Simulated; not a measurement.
# Two states of ScMnO2

```xyz
8
Lattice="0.0000 3.6833 5.6509 -1.5949 2.7625 0.0000 3.1898 1.8417 -5.6509" Properties=species:S:1:pos:R:3 pbc="T T T"
Sc    1.5949    0.9208   -2.8254
Sc    0.0000    1.8417    2.8254
O     1.5949    4.6041   -3.8675
O     0.0000    5.5250    1.7834
O     1.5949    2.7625   -1.7834
O     0.0000    3.6833    3.8675
Mn    0.0000    0.0000    0.0000
Mn    1.5949    2.7625    0.0000
```

The numbers come from plane-wave PAW DFT: r2SCAN, with U = 4.73 eV and J = 0.56 eV on Mn d (all-electron-ortho-atomic projectors), 500 eV, 4×8×4 Γ-centred k points, methfessel-paxton occupations (width 0.0479 eV). Nothing was relaxed.

State A: Mn7 up, Mn8 down (collinear spin). State B: Mn7 up, Mn8 up (collinear spin).

Task: Which state is lower, and how do they differ?

Result: State B is lower by 28.8 meV an atom at zero smearing.

```csv
state,free energy (meV/atom),largest moment in a small sphere (μB),net moment (μB/cell),gap on mesh (eV),pressure (GPa),largest force (eV/Å)
A,28.8,3.37,0.00,metal,15.8,3.09
B,0.0,3.38,8.05,metal,15.5,3.09
```

Origin: a known structure type with other elements, at an estimated volume, so it need not be a known compound. Caveats: another magnetic order, which this cell may not hold, can open a gap; the k mesh is coarse if the cell is a metal; atoms or cell far from equilibrium.

Run times: of two timed runs behind this (inputs of 8 atoms), the shorter took 2.8 min of wall time and the longer 2.9 min, on one thread (processor not recorded). The program was a development build.
